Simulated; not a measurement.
## What a trial cell of Sn₆Ge relaxes into

The calculation used DFT PBE, scalar-relativistic, plane waves, PAW. Cutoff 420 eV, Gaussian smearing, Γ-centred meshes. Cell and atoms relax first on a coarse mesh, the cell is then made exact in the group found at 0.06 to 0.08 Å, and last on a converged mesh; the steps can't lower the symmetry of their start. No spin polarisation.

The guess for Sn₆Ge was proposed by analogy with related compounds (R-3, No. 148). Its size is a guess.

Space group R-3:H (No. 148). a = 12.000 Å, b = 12.000 Å, c = 11.150 Å, α = 90.00°, β = 90.00°, γ = 120.00°
```tsv
atom	site	symmetry	x	y	z
Sn	18f	1	0.0476	0.2381	0.7917
Sn	18f	1	0.1905	0.9524	0.5417
Ge	6c	3.	0.0000	0.0000	0.8750
```

Formation energies are uncorrected and refer to the elements' standard structures at the same level. The references include grey tin.

Task: Describe the relaxed structure.

Result: The symmetry stays R-3 (No. 148). The volume per atom grows by 4.9 %, from 33.1 to 34.7 Å³. The shortest distance goes from 2.78 Å (Sn–Ge and Sn–Sn) to 2.54 Å (Ge–Ge). Conventional cell: a = 12.211 Å, c = 11.295 Å. Sn on its first site has 1 Ge at 2.73 Å and 3 Sn at 2.88 Å; Sn on its second site has 4 Sn at 2.86–2.88 Å; around Ge lie 1 Ge at 2.54 Å and 3 Sn at 2.73 Å.

Space group R-3:H (No. 148). a = 12.211 Å, b = 12.211 Å, c = 11.295 Å, α = 90.00°, β = 90.00°, γ = 120.00°
```tsv
atom	site	symmetry	x	y	z
Sn	18f	1	0.0454	0.2278	0.8019
Sn	18f	1	0.1873	0.9493	0.5475
Ge	6c	3.	0.0000	0.0000	0.8877
```

Task: How does it come out in energy, and is it a metal?

Result:

| Quantity | Value |
| --- | --- |
| Formation energy | +0.02 eV/atom |
| Gap on the 6×6×6 mesh of the 14-atom cell | 0 eV (the bands overlap slightly) |

The formation energy is too near zero to say whether this cell lies below the elements.

The last run used Gaussian smearing of 0.10 eV. The zero gap may come from the functional, which often closes small gaps. A structure relaxed within its symmetry needn't be a true minimum.

Timing: of two of the runs behind this (PBE cell relaxation; inputs of 14 atoms), the shorter took 74 s of wall time and the longer 1.9 min, on 1 to 4 threads of Arm Neoverse V2. Launch command of the longer: `dft run input.yaml --threads 4 --pin off --max-ram 10240MiB --backend cpu --events-out ev --progress --plain --runs-dir out`. The hosts were shared, so the times are rough. The program was a development build.
